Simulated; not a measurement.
ZrS2 built on the fluorite prototype, relaxed with r2SCAN: 4 runs in a PAW code, each a construction of maximally localised Wannier functions. Space group Fm-3m (No. 225), cubic; a = 6.257 Å in the conventional setting, 20.41 Å³ an atom. Around Zr lie 8 S at 2.71 Å; around S lie 4 Zr at 2.71 Å. No spin polarisation. The prototype was imposed, so other structures may be more stable.

```
CELL_PARAMETERS angstrom
0.00000 3.12836 3.12836
3.12836 0.00000 3.12836
3.12836 3.12836 0.00000
ATOMIC_POSITIONS crystal
Zr 0.00000 0.00000 0.00000
S 0.25000 0.25000 0.25000
S 0.75000 0.75000 0.75000
```

Windows count from the top of the filled bands, or the Fermi level where a functional gives no gap; a dash means that no such window was set (without an outer window there is no disentanglement). Rows marked drawn have settings drawn at random (some not listed).

```json
{"functional": "PBE", "SCF mesh": "6×6×6", "trial orbitals": "Zr d, S p", "functions": "11", "mesh": "4×4×4", "window (eV)": "–", "frozen (eV)": "–", "settings": "chosen", "Ω total (Å²)": "21.17", "Ω invariant (Å²)": "19.36", "largest spread (Å²)": "2.18", "least projectability": "0.50", "interpolation miss of the model's filled bands (eV, to the nearest computed level)": "0.030"}
{"functional": "HSE06", "SCF mesh": "4×4×4", "trial orbitals": "S s, S p", "functions": "8", "mesh": "4×4×4", "window (eV)": "–", "frozen (eV)": "–", "settings": "chosen", "Ω total (Å²)": "12.72", "Ω invariant (Å²)": "11.18", "largest spread (Å²)": "1.59", "least projectability": "0.69", "interpolation miss of the model's filled bands (eV, to the nearest computed level)": "–"}
{"functional": "PBE", "SCF mesh": "6×6×6", "trial orbitals": "S p", "functions": "6", "mesh": "4×4×4", "window (eV)": "-10.4 to +3.2", "frozen (eV)": "–", "settings": "drawn", "Ω total (Å²)": "12.56", "Ω invariant (Å²)": "12.09", "largest spread (Å²)": "2.09", "least projectability": "0.67", "interpolation miss of the model's filled bands (eV, to the nearest computed level)": "0.724"}
{"functional": "PBE", "SCF mesh": "6×6×6", "trial orbitals": "Zr d, S p (plain search)", "functions": "11", "mesh": "4×4×4", "window (eV)": "-10.0 to +9.0", "frozen (eV)": "-6.0 to +1.0", "settings": "drawn", "Ω total (Å²)": "18.80", "Ω invariant (Å²)": "17.68", "largest spread (Å²)": "2.04", "least projectability": "0.50", "interpolation miss of the model's filled bands (eV, to the nearest computed level)": "0.041"}
```

Cost: 4 timed runs behind this (inputs of 3 atoms) took 1.6 to 29 s of wall time each, on 4 threads of Arm Neoverse V1. Launch command: `dft run input.yaml --threads 4 --pin off --max-ram 3686MiB --backend cpu --events-out ev --progress --plain --runs-dir out`. The hosts were shared with other jobs. The program was a development build.
